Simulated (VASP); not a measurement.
VASP 6.6.1 run: ZrS2

INCAR

```
PREC = Normal
NELM = 91
ISMEAR = -1
LREAL = .FALSE.
LASPH = .TRUE.
ENCUT = 520
IBRION = -1
SIGMA = 0.02
LCHARG = .FALSE.
EDIFF = 1E-7
IVDW = 21
LWAVE = .FALSE.
NSW = 0
ISIF = 2
GGA = PE
NBANDS = 19
```

KPOINTS

```
KPOINTS created by Atomic Simulation Environment
0
Gamma
12 12 4
0 0 0
```

POSCAR

```
Zr S
 1.0000000000000000
     3.6743990824567114   -0.0000000000291475    0.0000000000000000
    -1.8371995412031135    3.1821229490643184    0.0000000000000000
     0.0000000000000000    0.0000000000000000    5.8568562771081467
 Zr  S
   1   2
Cartesian
  0.0000000000000000 -0.0000000000000000 -0.0000000000000000
  0.0000000000168281  2.1214152993664959  1.4421481278887305
  1.8371995412367694  1.0607076496686745  4.4147081492194165
```

The recommended PBE PAW datasets give the neutral cell 24 valence electrons.

Command

```
mpirun -np 1 vasp_std
```

Problem. How does this run end, and what does it give?

Solution. It converged. Results: gap between bands v and c on the k mesh 0.88 eV; least direct gap on the k mesh 1.51 eV; pressure -1.0 GPa; largest force 0.06 eV/Å. Band v is the last that the valence electrons fill when counted band by band, and c is the next.

OSZICAR

```
N       E                     dE             d eps       ncg     rms          rms(c)
DAV:   1     0.166663257200E+03    0.16666E+03   -0.11942E+04  2622   0.116E+03
DAV:   2    -0.136042378995E+02   -0.18027E+03   -0.17574E+03  3379   0.276E+02
DAV:   3    -0.233281317730E+02   -0.97239E+01   -0.96738E+01  4390   0.586E+01
DAV:   4    -0.235294767910E+02   -0.20135E+00   -0.20090E+00  3649   0.768E+00
DAV:   5    -0.235356474718E+02   -0.61707E-02   -0.61685E-02  3888   0.110E+00    0.160E+01
DAV:   6    -0.214570661215E+02    0.20786E+01   -0.61661E+00  2876   0.139E+01    0.766E+00
DAV:   7    -0.214008118546E+02    0.56254E-01   -0.53804E-01  3552   0.399E+00    0.392E+00
DAV:   8    -0.214068091251E+02   -0.59973E-02   -0.90497E-02  3211   0.178E+00    0.640E-01
DAV:   9    -0.214064783410E+02    0.33078E-03   -0.12376E-02  3107   0.673E-01    0.531E-01
DAV:  10    -0.214068363265E+02   -0.35799E-03   -0.29737E-03  3007   0.370E-01    0.320E-01
DAV:  11    -0.214067100912E+02    0.12624E-03   -0.45898E-04  3066   0.138E-01    0.593E-02
DAV:  12    -0.214067387177E+02   -0.28627E-04   -0.10300E-04  2933   0.544E-02    0.425E-02
DAV:  13    -0.214067350898E+02    0.36279E-05   -0.78561E-06  3262   0.140E-02    0.155E-02
DAV:  14    -0.214067350307E+02    0.59137E-07   -0.87933E-07  3477   0.433E-03
   1 F= -.22123809E+02 E0= -.22123809E+02  d E =-.429015E-11
```

On sound settings PBE gives a gap of 0.88 eV on its mesh and a pressure of 1.3 GPa for the intended cell.

Time and hardware: the VASP run behind this (3 atoms in its input) needed 33 s of wall time on one MPI rank of Intel Xeon 6975P-C. The host was shared with other jobs, which can slow a run.
